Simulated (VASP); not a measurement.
Input of a VASP 6.6.1 run:

INCAR

```
  PREC = Accurate
  ENCUT = 520
  EDIFF = 1E-6
  ISMEAR = 0
  SIGMA = 0.1
  LREAL = False
  LASPH = True
  NELM = 100
  ALGO = Normal
  ISIF = 2
  LWAVE = False
  LCHARG = False
  GGA = PE
  NBANDS = 14
```

File KPOINTS:

```
regular mesh
0
Gamma
  9 9 9
```

The input POSCAR:

```
B
1.0
    1.0110101419      0.5837069775      9.1648520561
   -1.0110101419      0.5837069775      9.1648520561
    0.0000000000     -1.1674139551      9.1648520561
B
4
Direct
    0.0500000000      0.0500000000      0.0500000000
    0.9500000000      0.9500000000      0.9500000000
    0.2830000000      0.2830000000      0.2830000000
    0.7170000000      0.7170000000      0.7170000000
```

Potentials or basis: VASP PAW PBE potentials, release 64 (B).

Command:

```bash
$ cat potpaw_PBE.64/B/POTCAR > POTCAR
$ mpirun -np 1 vasp_std > vasp.out
```

**Question.** Predict the band gap on the k mesh.

**Answer.** None (metal or under the smearing width).

**Question.** Estimate the largest force.

**Answer.** 1.242 eV/Å.

**Question.** What does it give for the pressure?

**Answer.** 351.0 GPa.

Stress tensor (GPa, compression positive):
```
521.10   0.00   0.00
  0.00 521.10   0.00
  0.00   0.00  10.83
```

Caveat: the k mesh is coarse (spacing up to 0.40 Å⁻¹), so the values aren't converged; the pressure on the cell as given is tens of GPa; forces of over 1 eV/Å show positions far from the minimum, so gaps and moduli don't describe the material at rest.

Cost: the PBE single point behind this (4 atoms in its input) took 6.2 min on one MPI rank of Intel Xeon 6975P-C (Granite Rapids). The host was shared, so the time is rough.
